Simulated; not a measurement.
LaBi in the CsCl-type structure was relaxed with 5 functionals in a PAW code, cell and atoms free, the symmetry of the start kept (meshes: PBE 6×6×6, r2SCAN 6×6×6, PBEsol 6×6×6, LDA 6×6×6, HSE06 4×4×4). (Calculated; spin-unpolarised; the phase may be known or hypothetical.)

The LDA result:
```cif
data_structure
_symmetry_space_group_name_H-M 'Pm-3m'
_symmetry_Int_Tables_number 221
_cell_length_a 3.9457
_cell_length_b 3.9457
_cell_length_c 3.9457
_cell_angle_alpha 90.000
_cell_angle_beta 90.000
_cell_angle_gamma 90.000
_cell_volume 61.43
loop_
_atom_site_label
_atom_site_type_symbol
_atom_site_symmetry_multiplicity
_atom_site_Wyckoff_symbol
_atom_site_fract_x
_atom_site_fract_y
_atom_site_fract_z
_atom_site_occupancy
La1 La 1 a 0.00000 0.00000 0.00000 1
Bi1 Bi 1 b 0.50000 0.50000 0.50000 1
```

The symmetry is Pm-3m (No. 221, cubic); conventional cell a = 3.946 Å, 30.72 Å³ an atom. La has 8 Bi at 3.42 Å; Bi has 8 La at 3.42 Å.

Q: What lattice does r2SCAN give?

A: a = 4.049 Å; the volume differs by +8.0 % from LDA's. La is surrounded by 8 Bi at 3.51 Å; Bi is surrounded by 8 La at 3.51 Å.

Q: How does the cell change with HSE06?

A: a = 4.024 Å; the volume differs by +6.1 % from LDA's. La is surrounded by 8 Bi at 3.49 Å; Bi is surrounded by 8 La at 3.49 Å.

Q: Held at the r2SCAN cell, what mean stress do LDA and PBE find, and does its sign point to their own minimum?

A: Yes. LDA -3.91 GPa, and its relaxed volume is -7.4 % from r2SCAN's; PBE +0.11 GPa, and its relaxed volume is +0.3 % from r2SCAN's. Compression counts positive, so a positive stress asks for a larger cell.

The cell is metallic with PBE, r2SCAN, PBEsol, LDA, HSE06, and these meshes limit the relaxed cells of a metal.

Wall time of the runs with 2 atoms in the input: LDA single point, 3.7 s; PBE band structure, 4.7 s; LDA relaxation, 10 s; PBEsol relaxation, 11 s; PBE relaxation, 14 s; r2SCAN relaxation, 17 s; HSE06 relaxation, 3 min. They ran on 2 threads of AMD EPYC (Zen 3). Launch command: `dft run input.yaml --threads 2 --pin off --max-ram 2211MiB --backend cpu --events-out ev --progress --plain --runs-dir out`. Each time covers all that its run computed. The hosts were shared, and the program was a development build.
